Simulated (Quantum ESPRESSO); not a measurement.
InF, 4 atoms in the cell. Symmetry: R3m, No. 160, trigonal system. The conventional cell has a = 3.534 Å, b = 3.534 Å, c = 22.046 Å, α = 90.00°, β = 90.00°, γ = 120.00°. In (site symmetry 3m) is surrounded by 3 F at 2.33 Å and 1 In at 2.47 Å. Around In (site symmetry 3m) lie 3 F at 2.33 Å and 1 In at 2.47 Å. Around F (site symmetry 3m) lie 3 In at 2.33 Å. F (site symmetry 3m) is surrounded by 3 In at 2.33 Å. The cell was built by a generator and needn't be a form met in nature.

| Quantity | Value |
| --- | --- |
| Program | Quantum ESPRESSO 7.5 |
| Task | real-space fields |
| Functional | SOGGA |
| Potentials or basis | SG15 PBE 1.2 |
| Cutoff | 952 eV |
| Density cutoff | 3810 eV |
| k mesh | 9 × 9 × 9, shifted |
| Occupations | gaussian, width 0.136 eV |
| Spin | no spin polarisation |
| Mixing beta | 0.5 |
| Most SCF iterations | 120 |
| SCF threshold | 1e-07 Ry |

Potentials or basis: SG15 PBE 1.2.

Command:

```bash
$ OMP_NUM_THREADS=1 pw.x -in pw.in > pw.out
$ OMP_NUM_THREADS=1 pp.x -in pp_density.in > pp_density.out
$ OMP_NUM_THREADS=1 pp.x -in pp_potential.in > pp_potential.out
$ OMP_NUM_THREADS=1 pp.x -in pp_elf.in > pp_elf.out
$ OMP_NUM_THREADS=1 pp.x -in pp_potential_ks.in > pp_potential_ks.out
```

Hardware: 1 thread of AMD EPYC 9R14 (Zen 4), with other jobs on the host.

Question: How long does it take, and how much memory?

Answer: Run time: 6.4 min on 1 thread of AMD EPYC 9R14 (Zen 4), on a shared host, peak memory 0.36 GiB. Counts: scf iterations 9, k pools 1, bands 28, k points 85, g dense 42463.
